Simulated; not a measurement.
**Polymorphs of LaZr2O2**

All numbers below come from an electronic-structure code, DFT PBE, scalar-relativistic, plane waves, PAW. Settings: cutoff 420 eV, Γ-centred meshes spaced at most about 0.3 Å⁻¹, and about 0.25 Å⁻¹ or finer for metals (2π included), Gaussian smearing. No spin polarisation.

Energies over the elements count from the elements' standard structures at the same level (O₂ as a molecule), with no fitted energy shifts.

These are static total energies at zero pressure. Larger cells and other orderings weren't all tried, so the list isn't exhaustive. In R-3m, P-3m1, Immm an odd number of electrons in the primitive cell allows no gap without spin; a larger cell or a magnetic state could open one. A magnetic state wasn't ruled out in cells without spin, among them R-3m, P-3m1, Immm.

Invented guesses were relaxed alike, and ends that match in structure were merged. ΔE counts from the first row. Coordination counts O atoms around La and Zr (those within 1.25 times the shortest such distance or 1.15 times the sum of covalent radii, 1.27 where that leaves under three). The ends were matched against large subsets of the Crystallography Open Database and the Materials Project, so a missing match doesn't prove that a structure is unreported.

| # | reached from | type and space group | atoms | Å³/atom | coordination | ΔE (meV/atom) | gap on mesh (eV) | in databases |
| --- | --- | --- | --- | --- | --- | --- | --- | --- |
| 1 | a cell proposed by chemical analogy | R-3m (No. 166) | 5 | 16.4 | La 6, Zr 3 | 0 | 0.00 | no match |
| 2 | Gd2SeO2 type (P-3m1) | P-3m1 (No. 164) | 5 | 16.4 | La 6, Zr 3 | 82 | 0.00 | no match |
| 3 | Na2CuO2 type (Immm) | Immm (No. 71) | 5 | 17.2 | La 4, Zr 4 | 113 | 0.00 | no match |

The lowest: Space group R-3m (No. 166), trigonal, a = 3.374 Å, c = 25.009 Å. La is surrounded by 6 O at 2.58 Å, 6 La at 3.37 Å and 6 Zr at 3.49 Å; Zr is surrounded by 3 O at 2.29 Å, 9 Zr at 3.20–3.37 Å and 3 La at 3.49 Å; O has 3 Zr at 2.29 Å and 3 La at 2.58 Å. Its energy over the elements is −2.15 eV/atom. Whether it is stable depends on the other phases of the system, which aren't compared here. An observed structure of this formula, if there is one, may be missing.

```
La Zr O
1.0
     1.68699    0.97398    8.33636
    -1.68699    0.97398    8.33636
     0.00000   -1.94796    8.33636
La Zr O
1 2 2
Direct
  0.00000 0.00000 0.00000
  0.78263 0.78263 0.78263
  0.21737 0.21737 0.21737
  0.40100 0.40100 0.40100
  0.59900 0.59900 0.59900
```

The second: Space group P-3m1 (No. 164), trigonal, a = 3.350 Å, c = 8.437 Å. La is surrounded by 6 O at 2.53 Å, 6 La at 3.35 Å and 6 Zr at 3.50 Å; Zr is surrounded by 3 O at 2.32 Å, 9 Zr at 3.25–3.35 Å and 3 La at 3.50 Å; O has 3 Zr at 2.32 Å and 3 La at 2.53 Å. Counting O atoms around La and Zr, the first and the second both have La 6, Zr 3. Cells relaxed within their symmetry can be saddle points. Some candidate types were left out of the draw beforehand, so a known form may be missing.
